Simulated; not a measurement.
Theory: DFT PBE, scalar-relativistic, plane waves, PAW. Cutoff 420 eV, Γ-centred meshes of about 0.25 Å⁻¹ or finer for metals and 0.3 Å⁻¹ for insulators (2π included), Gaussian smearing. No spin polarisation.

Structures of ZrSi7, relaxed with PBE:

A. Space group Fm-3m (No. 225), cubic, a = 7.887 Å. Zr is surrounded by 12 Si at 2.79 Å; Si on a site of symmetry mmm has 10 Si at 2.79 Å and 2 Zr at 2.79 Å; Si on a site of symmetry m-3m has 12 Si at 2.79 Å.

B. Space group P6/mmm (No. 191), hexagonal, a = 5.218 Å, c = 5.218 Å. Zr has 2 Si at 2.61 Å and 12 Si at 2.94 Å; around Si on a site of symmetry 2mm lie 6 Si at 2.52–2.70 Å, 2 Si at 2.90 Å and 2 Zr at 2.94 Å; around Si on a site of symmetry 6/mmm lie 2 Zr at 2.61 Å and 12 Si at 2.90 Å.

With PBE the energies per atom relative to A are: B −136 meV.

Problem. Does r2SCAN, as single points on these cells at 500 eV, keep the order?

Solution. The order stays B < A.

```
cell   group  coarse PBE screen (meV/atom, to 10)  PBE, fine mesh (meV/atom)  r2SCAN at the PBE cell (meV/atom)  r2SCAN pressure (GPa)  gap PBE (eV)  gap r2SCAN (eV)
   A   Fm-3m                                    0                          0                                  0                   -2.2          0.00             0.00
   B  P6/mmm                                 -110                       -136                               -174                   -1.6          0.00             0.00
```

Energies count from A, gaps are read on the mesh, and pressure is positive in compression.

Even the lowest cell shown lies +0.04 eV/atom against the elements' standard structures at this level. Trial moments fell under 0.15 μB along the way in Fm-3m and P6/mmm; another start might hold them. B has imaginary phonons (to 93i cm⁻¹), so it is a saddle point at this level. Other cells relaxed within their symmetry can be saddle points.

Wall-clock times, where recorded: PBE single point (2 runs, 8 atoms), 2.9 to 7.1 s each on one thread; r2SCAN single point (2 runs, 8 atoms), 5.7 to 5.8 s each on one thread; PBE cell relaxation (2 runs, 8 atoms), 9.6 to 12 s each on one thread; PBE phonon run, 58 s on 3 threads. They ran on AMD EPYC 9R45 (Zen 5). Launch command of the longest: `dft run input.yaml --threads 3 --pin off --max-ram 7680MiB --backend cpu --events-out ev --progress --plain --runs-dir out`. The times give a sense of scale, and aren't a controlled comparison. The hosts were shared, and the program was a development build.
